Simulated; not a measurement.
Computed with DFT PBE, scalar-relativistic, plane waves, PAW. All cells share a 420 eV cutoff and Γ-centred k meshes spaced at most about 0.3 Å⁻¹ (about 0.25 or finer for metals, 2π included). Spin is collinear in cells that carry moments; the others ran without spin or lost their moments.

All energies are static (0 K, no zero-point motion).

Two relaxed structures of TiBeF₄:

1. (parallel moments up to 1.0 μB) Space group P2/m (No. 10), monoclinic, a = 5.369 Å, b = 2.708 Å, c = 5.370 Å, β = 103.9°. Be has 6 F at 1.74–1.80 Å; Ti has 6 F at 2.11–2.13 Å and 2 Ti at 2.71 Å; F on its first site has 2 Be at 1.80 Å and 1 Ti at 2.11 Å; F on its second site is surrounded by 1 Be at 1.74 Å and 2 Ti at 2.13 Å.

2. (no moments) Space group Cmmm (No. 65), orthorhombic, a = 6.601 Å, b = 6.881 Å, c = 2.607 Å. Around Ti lie 6 F at 2.11–2.13 Å and 2 Ti at 2.61 Å; Be is surrounded by 6 F at 1.76–1.79 Å; F on a site of symmetry m2m has 1 Be at 1.79 Å and 2 Ti at 2.11 Å; F on a site of symmetry 2mm has 2 Be at 1.76 Å and 1 Ti at 2.13 Å.

Task: Which is lower in energy, and by how much?

Result: Cell 2 is lower, by 78 meV/atom. Cell 1 has space group P2/m (No. 10), 12.6 Å³/atom and no gap on its mesh; cell 2 has Ti and Be ordered on rutile sites, space group Cmmm (No. 65), 9.9 Å³/atom and a gap of 0.14 eV. Their magnetic states differ too. Both come from invented guesses. The lowest form computed isn't among them: it has space group P1 (No. 1), 11.4 Å³/atom and lies 77 meV/atom below the best shown.

Weakly bound directions are ill-defined at this level, which has no dispersion term (P2/m), and this can change margins and order among such cells. Kohn–Sham gaps at this level usually fall short of measured ones. In such compounds of Ti a zero gap at this level may well be an artefact, since no Hubbard U is applied. The magnetic state reached may not be the lowest. Cells relaxed within their symmetry can be saddle points. Some structure types and database cells were kept out of the candidates from the start, so a known form may be missing.
